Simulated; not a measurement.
**ScCl: start and end of a relaxation**

The guess for ScCl is a distorted database cell: ScCl type (R-3m) distorted into a subgroup (C2/m, No. 12) (largest shift (Å) 0.14).

start.cif

```cif
data_structure
_symmetry_space_group_name_H-M 'C2/m'
_symmetry_Int_Tables_number 12
_cell_length_a 5.8596
_cell_length_b 3.4992
_cell_length_c 10.4047
_cell_angle_alpha 90.000
_cell_angle_beta 100.914
_cell_angle_gamma 90.000
_cell_volume 209.48
loop_
_atom_site_label
_atom_site_type_symbol
_atom_site_symmetry_multiplicity
_atom_site_Wyckoff_symbol
_atom_site_fract_x
_atom_site_fract_y
_atom_site_fract_z
_atom_site_occupancy
Sc1 Sc 4 i 0.31440 0.50000 0.37474 1
Cl1 Cl 4 i 0.10609 0.50000 0.79901 1
```

Level of theory: DFT PBE, scalar-relativistic, plane waves, PAW. Cutoff 420 eV, Gaussian smearing, Γ-centred meshes. Cell and atoms relax first on a coarse mesh and then on a finer one. In between, the cell is made exact in the group found at 0.06 Å. In metals the finer mesh still leaves noise of several meV/atom or more. The steps can't lower the symmetry of their start. Collinear spin is switched on along the way, since trial moments persisted in a coarse test.

end.cif

```cif
data_structure
_symmetry_space_group_name_H-M 'C2/m'
_symmetry_Int_Tables_number 12
_cell_length_a 6.0544
_cell_length_b 3.4954
_cell_length_c 10.0588
_cell_angle_alpha 90.000
_cell_angle_beta 102.050
_cell_angle_gamma 90.000
_cell_volume 208.18
loop_
_atom_site_label
_atom_site_type_symbol
_atom_site_symmetry_multiplicity
_atom_site_Wyckoff_symbol
_atom_site_fract_x
_atom_site_fract_y
_atom_site_fract_z
_atom_site_occupancy
Sc1 Sc 4 i 0.78874 0.00000 0.37138 1
Cl1 Cl 4 i 0.10208 0.50000 0.79443 1
```

The symmetry stays C2/m (No. 12). At a tolerance of 0.15 Å it has R-3m, and so small a departure can be an unfinished slide or mesh noise. The volume per atom shrinks by 0.6 %, from 26.2 to 26.0 Å³. The shortest distance goes from 2.62 Å (Sc–Cl) to 2.59 Å (Sc–Cl).

```json
{
  "Volume per atom": "26.0 Å³",
  "Density": "2.6 g/cm³",
  "Formation energy": "−1.46 eV/atom",
  "Gap on the 16×16×6 mesh of the 4-atom cell": "0 eV (a metal)",
  "Net moment per atom": "0.37 μB",
  "Moment by site": "Sc 0.3 (×2) μB"
}
```

Formation energies are uncorrected and refer to the elements' standard structures at the same level (Cl₂ as a molecule). Whether it is stable depends on the other phases of the system, which aren't compared here.

The last run used collinear spin and Gaussian smearing of 0.10 eV. Weakly bound directions are ill-defined at this level, which has no dispersion term. Another magnetic order may lie lower. Symmetry constrained the relaxation, so the result can be a saddle point. In all, the 4 runs took 36 min on 1 thread of Intel(R) Xeon(R) Processor @ 2.50GHz (Skylake/Cascade Lake), with other jobs on the host. Site moments count only spheres around the atoms; the net moment includes the space between them.
